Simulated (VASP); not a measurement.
# B49N50 (a cell with a defect) in VASP: notebook, part 2 of 2

VASP 6.6.1. The steps go on from the part before.

**3. Hyperfine couplings, HSE06, collinear spin, ferromagnetic start**

POSCAR is that of step 2.

INCAR.step1

```
  ALGO = Normal
  EDIFF = 1E-5
  ENCUT = 420
  GGA = PE
  ISIF = 2
  ISMEAR = 0
  ISPIN = 2
  ISYM = 0
  LASPH = True
  LCHARG = False
  LDMATRIX = True
  LEFG = True
  LORBIT = 11
  LREAL = False
  LWAVE = True
  MAGMOM = 0.66 0 0.66 0 0 0 0 0 0 0 0 0 0 0 0 0 0 0 0 0 0 0 0 0 0 0 0 0 0 0 0 0 0 0 0 0 0 0 0 0 0.66 0 0 0 0 0 0 0 0 0 0 0 0 0 0 0 0 0 0 0 0 0 0 0 0 0 0 0 0 0 0 0 0 0 0 0 0 0 0 0 0 0 0 0 0 0 0 0 0 0 0 0 0 0 0 0 0 0 0
  NCORE = 4
  NELECT = 398
  NELM = 100
  NGYROMAG = 3.0777 13.663
  NUPDOWN = 2
  PREC = Accurate
  QUAD_EFG = 20.44 0
  SIGMA = 0.01
```

INCAR.step2

```
  ALGO = Normal
  EDIFF = 1E-6
  ENCUT = 420
  GGA = PE
  HFSCREEN = 0.2
  ISIF = 2
  ISMEAR = 0
  ISPIN = 2
  ISTART = 1
  ISYM = 0
  LASPH = True
  LCHARG = False
  LDMATRIX = True
  LEFG = True
  LHFCALC = True
  LHYPERFINE = True
  LORBIT = 11
  LREAL = False
  LWAVE = False
  MAGMOM = 0.66 0 0.66 0 0 0 0 0 0 0 0 0 0 0 0 0 0 0 0 0 0 0 0 0 0 0 0 0 0 0 0 0 0 0 0 0 0 0 0 0 0.66 0 0 0 0 0 0 0 0 0 0 0 0 0 0 0 0 0 0 0 0 0 0 0 0 0 0 0 0 0 0 0 0 0 0 0 0 0 0 0 0 0 0 0 0 0 0 0 0 0 0 0 0 0 0 0 0 0 0
  NCORE = 4
  NELECT = 398
  NELM = 100
  NGYROMAG = 3.0777 13.663
  NUPDOWN = 2
  PREC = Accurate
  PRECFOCK = Fast
  QUAD_EFG = 20.44 0
  SIGMA = 0.01
```

KPOINTS

```
k-points
0
Gamma
  1 1 1
```

Potentials or basis: VASP PAW PBE potentials, release 64 (N, B).

Launch:

```bash
$ cat potpaw_PBE.64/N/POTCAR potpaw_PBE.64/B/POTCAR > POTCAR
$ cp INCAR.step1 INCAR
$ mpirun -np 8 vasp_std > vasp.out
$ cp INCAR.step2 INCAR
$ mpirun -np 8 vasp_std > vasp.out
```

OUTCAR:

```text
EDIFF = 1E-6
   ENCUT = 420
   GGA = PE
   HFSCREEN = 0.2
   ISIF = 2
   ISMEAR = 0
   ISPIN = 2
   ISTART = 1
   ISYM = 0
   LASPH = True
   LHFCALC = True
   LORBIT = 11
   LREAL = False
   NELECT = 398
   NELM = 100
   NUPDOWN = 2
   PREC = Accurate
   PRECFOCK = Fast

 ion  position               nearest neighbor table
   1  0.137  0.063  0.250-  60 1.40  58 1.40
   2  0.067  0.133  0.750-  51 1.44  91 1.44  53 1.44
   3  0.137  0.274  0.250-  62 1.40  52 1.40
   4  0.067  0.333  0.750-  55 1.45  93 1.45  53 1.45
   5  0.134  0.467  0.250-  54 1.44  64 1.45  52 1.48
   6  0.067  0.533  0.750-  57 1.45  95 1.45  55 1.45
   7  0.134  0.667  0.250-  66 1.45  54 1.45  56 1.45
   8  0.067  0.733  0.750-  57 1.45  97 1.45  59 1.45
   9  0.134  0.866  0.250-  56 1.44  68 1.45  58 1.48
[... 88 lines left out ...]
  98  0.868  0.935  0.250-  41 1.40  49 1.45  39 1.48
  99  0.933  0.867  0.750-  10 1.45  50 1.45  48 1.45

IMPORTANT INFORMATION: All symmetrisations will be switched off!
NOSYMM: (Re-)initialisation of all symmetry stuff for point group C_1.

----------------------------------------------------------------------------------------

                                     Primitive cell

  volume of cell :     909.9018

  direct lattice vectors                    reciprocal lattice vectors
    12.560150000  0.000000000  0.000000000     0.079616884  0.045966829  0.000000000
    -6.280075000 10.877408975  0.000000000     0.000000000  0.091933658  0.000000000
     0.000000000  0.000000000  6.660000000     0.000000000  0.000000000  0.150150150

  length of vectors
    12.560150000 12.560150000  6.660000000     0.091933658  0.091933658  0.150150150

  position of ions in fractional coordinates (direct lattice)
[... 1202 lines left out ...]
   2      -0.024    -0.024    -0.380     0.011    -0.380
   3      12.926    12.976    69.183   -14.358    69.133
   4      -0.021    -0.021    -0.060     0.027    -0.060
   5       0.781     0.784     5.585    -0.787     5.582
   6      -0.001    -0.001    -0.001     0.001    -0.001
[... 91 lines left out ...]
  98      -0.182    -0.179    -1.855     0.434    -1.858
  99      -0.004    -0.004    -0.006     0.012    -0.006
 -------------------------------------------------------------

 Dipolar hyperfine coupling parameters (MHz)
 ---------------------------------------------------------------------
  ion      A_xx      A_yy      A_zz      A_xy      A_xz      A_yz
 ---------------------------------------------------------------------
   1      18.108    -4.266   -13.842   -19.376    -0.000    -0.000
   2      -0.149    -0.149     0.298     0.000    -0.000    -0.000
   3     -15.453    29.295   -13.843    -0.000     0.000    -0.000
   4      -0.073    -0.026     0.098    -0.037    -0.000    -0.000
   5      -0.739     1.668    -0.929    -0.766    -0.000     0.000
   6      -0.026     0.025     0.001    -0.048     0.000    -0.000
[... 91 lines left out ...]
  98      -1.516     5.430    -3.914    -0.830     0.000    -0.000
  99      -0.395     0.001     0.394     0.000    -0.000    -0.000
 ---------------------------------------------------------------------

 Total hyperfine coupling parameters after diagonalization (MHz)
 (convention: |A_zz| > |A_xx| > |A_yy|)
 ----------------------------------------------------------------------
  ion      A_xx      A_yy      A_zz     asymmetry (A_yy - A_xx)/ A_zz
 ----------------------------------------------------------------------
   1      55.291    53.682    98.428      -0.016
   2      -0.529    -0.082    -0.529      -0.844
   3      55.290    53.680    98.428      -0.016
   4      -0.065     0.038    -0.154      -0.674
   5       4.652     4.619     7.473      -0.004
   6       0.053    -0.000    -0.056       0.931
[... 91 lines left out ...]
  98       3.670    -3.472    -5.772       1.237
  99       0.388    -0.004    -0.401       0.979
 ---------------------------------------------------------------------

 Spin-spin contribution to zero-field splitting tensor (MHz)
 ---------------------------------------------------------------
      D_xx      D_yy      D_zz      D_xy      D_xz      D_yz
 ---------------------------------------------------------------
   -829.580  -829.359  1653.771    -2.222    -0.000    -0.001
 ---------------------------------------------------------------

 after diagonalization
 ---------------------------------------------
     D_diag          eigenvector (x,y,z)
 ---------------------------------------------
   -827.244       0.689    -0.724    -0.000
   -831.695       0.724     0.689     0.000
   1653.771      -0.000    -0.000     1.000
---------------------------------------------

 total charge

# of ion       s       p       d       tot
------------------------------------------
    1        1.258   2.581   0.000   3.839
    2        1.236   2.776   0.000   4.012
    3        1.258   2.581   0.000   3.839
    4        1.235   2.772   0.000   4.007
    5        1.236   2.757   0.000   3.993
    6        1.235   2.769   0.000   4.004
[... 91 lines left out ...]
   98        0.752   1.424   0.000   2.175
   99        0.747   1.400   0.000   2.147
--------------------------------------------------
tot         98.487 206.712   0.000 305.198

 magnetization (x)

# of ion       s       p       d       tot
------------------------------------------
    1        0.045   0.420   0.000   0.465
    2       -0.000  -0.000   0.000  -0.001
    3        0.045   0.420   0.000   0.465
    4       -0.000  -0.001   0.000  -0.001
    5        0.004   0.022   0.000   0.026
    6       -0.000  -0.000   0.000  -0.000
[... 91 lines left out ...]
   98       -0.000  -0.003   0.000  -0.003
   99       -0.000  -0.000   0.000  -0.000
--------------------------------------------------
tot          0.156   1.425   0.000   1.581
```

OUTCAR.step1:

```text
EDIFF = 1E-5
   ENCUT = 420
   GGA = PE
   ISIF = 2
   ISMEAR = 0
   ISPIN = 2
   ISYM = 0
   LASPH = True
   LORBIT = 11
[... 1441 lines left out ...]
   99        0.741   1.417   0.000   2.158
--------------------------------------------------
tot         98.066 207.108   0.000 305.174

 magnetization (x)

# of ion       s       p       d       tot
------------------------------------------
    1        0.039   0.394   0.000   0.433
    2       -0.000  -0.000   0.000  -0.000
    3        0.039   0.394   0.000   0.433
    4       -0.000  -0.000   0.000  -0.001
    5        0.003   0.025   0.000   0.029
    6        0.000  -0.000   0.000  -0.000
[... 91 lines left out ...]
   98        0.000   0.001   0.000   0.001
   99       -0.000  -0.000   0.000  -0.000
--------------------------------------------------
tot          0.145   1.404   0.000   1.549
```

It took 43 min on 8 MPI ranks of AMD EPYC 7R43 (Zen 3), shared host; peak memory 0.38 GiB.

Results:

```
Free energy                                           : -998.4856 eV
Largest force                                         : 0.111 eV/Å
Net moment                                            : 2.00 μB per cell
Site moments                                          : N +0.47, -0.00, +0.03, +0.00, +0.01; B +0.00, -0.00 μB
Valence electrons inside the program's atomic spheres : N 3.84, 4.01, 3.99, 4.00; B 2.14, 2.17, 2.16, 2.15
```

Forces on the atoms (eV/Å):
```
N    0.066 -0.038  0.000
N    0.000 -0.001  0.000
N    0.000  0.075  0.000
N   -0.014  0.014  0.000
N   -0.023 -0.041  0.000
N   -0.010  0.001  0.000
N   -0.031 -0.017  0.000
N   -0.004 -0.010  0.000
N   -0.046  0.001  0.000
N    0.005 -0.018  0.000
N   -0.024  0.039  0.000
N    0.019  0.004  0.000
N   -0.040 -0.022  0.000
N    0.014  0.014  0.000
N    0.023 -0.041  0.000
N    0.000  0.006  0.000
N    0.000  0.008  0.000
N   -0.001 -0.001  0.000
N    0.007 -0.004  0.000
N    0.005 -0.002  0.000
N    0.000  0.034  0.000
N    0.006  0.007  0.000
N    0.000  0.016  0.000
N    0.007  0.004  0.000
N    0.014 -0.007  0.000
N    0.010  0.001  0.000
N    0.031 -0.017  0.000
N    0.001 -0.002  0.000
N   -0.007 -0.003  0.000
N    0.000  0.003  0.000
N    0.024  0.039  0.000
N   -0.006  0.007  0.000
N    0.000  0.016  0.000
N    0.000  0.002  0.000
N    0.000 -0.001  0.000
N    0.002  0.000  0.000
N    0.013 -0.008  0.000
N    0.004 -0.010  0.000
N    0.046  0.001  0.000
N   -0.005 -0.002  0.000
N   -0.066 -0.038  0.000
N   -0.019  0.004  0.000
N    0.040 -0.022  0.000
N   -0.007  0.004  0.000
N   -0.014 -0.007  0.000
N   -0.002  0.000  0.000
N   -0.013 -0.008  0.000
N    0.000 -0.010  0.000
N    0.000  0.046  0.000
N   -0.005 -0.018  0.000
B   -0.023  0.015  0.000
B   -0.056  0.096  0.000
B    0.000 -0.028  0.000
B    0.052  0.013  0.000
B    0.005 -0.008  0.000
B    0.037  0.038  0.000
B    0.004  0.002  0.000
B    0.055 -0.097  0.000
B   -0.005  0.009  0.000
B    0.111  0.000  0.000
B   -0.010  0.000  0.000
B    0.056  0.096  0.000
B   -0.014 -0.008  0.000
B    0.000  0.004  0.000
B   -0.005 -0.008  0.000
B    0.003  0.003  0.000
B    0.000 -0.002  0.000
B    0.005 -0.003  0.000
B   -0.001  0.001  0.000
B   -0.014 -0.052  0.000
B    0.000 -0.004  0.000
B   -0.004 -0.002  0.000
B   -0.006 -0.007  0.000
B   -0.052  0.013  0.000
B   -0.008 -0.001  0.000
B   -0.003  0.003  0.000
B   -0.004  0.002  0.000
B    0.000 -0.004  0.000
B    0.000  0.001  0.000
B    0.014 -0.052  0.000
B    0.010  0.000  0.000
B    0.000 -0.011  0.000
B    0.006 -0.007  0.000
B   -0.009  0.005  0.000
B    0.000  0.000  0.000
B   -0.037  0.038  0.000
B   -0.004  0.008  0.000
B   -0.005 -0.003  0.000
B    0.005  0.009  0.000
B   -0.111  0.000  0.000
B    0.023  0.015  0.000
B    0.004 -0.002  0.000
B    0.014 -0.008  0.000
B    0.009  0.005  0.000
B    0.008 -0.001  0.000
B    0.000  0.005  0.000
B    0.004  0.008  0.000
B   -0.055 -0.097  0.000
B    0.000  0.016  0.000
```

Caveat: the cell carries a net charge on a neutralising background, which shifts energy and pressure; the PAW data sets were made with another functional, which shifts forces and pressure a little; the total moment is fixed, so each spin has its own Fermi level.
